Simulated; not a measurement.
## Relativity in FeN

```
Fe N
1.0
     0.00000    2.11169    2.11169
     2.11169    0.00000    2.11169
     2.11169    2.11169    0.00000
Fe N
1 1
Direct
  0.00000 0.00000 0.00000
  0.25000 0.25000 0.25000
```

Atom numbers follow the list: Fe1, N2.

The conventional cell has a = 4.223 Å, b = 4.223 Å, c = 4.223 Å, α = 90.00°, β = 90.00°, γ = 90.00°. Fe (atom 1) is surrounded by 4 N at 1.83 Å. Around N (atom 2) lie 4 Fe at 1.83 Å.

The structure comes from a relaxation in the same program, started in the zincblende type, and has space group F-43m. Whether it is a known phase or the ground state wasn't checked.

One fixed cell is solved with PBE by all-electron LAPW under different relativistic treatments. Pressure is positive in compression.

The runs use a Γ-centred 13×13×13 k mesh, Fermi–Dirac smearing of 0.05 eV, basis error target 0.5 meV/atom, spin-polarised from start moments Fe1 3 μB (the moments died away, and the run ended non-magnetic).

```
                 setting  P (GPa)  lowest level at Γ above −25 eV, from the valence-band top or, without a gap, the Fermi level (eV)
     scalar-relativistic        ?                                                                                             -17.23
        non-relativistic        ?                                                                                             -17.10
with spin–orbit coupling    -0.08                                                                                             -17.23
```

Question: Give the missing entry: row "scalar-relativistic", column "P (GPa)".

Answer: -0.13.

Question: Give the missing entry: row "non-relativistic", column "P (GPa)".

Answer: 2.20.

Cost: 3 timed runs behind this (inputs of 2 atoms) took 47 s to 12 min of wall time each, on one thread of Arm Neoverse V1 (where recorded). Some hosts were shared, so the times are rough. The program was a development build.
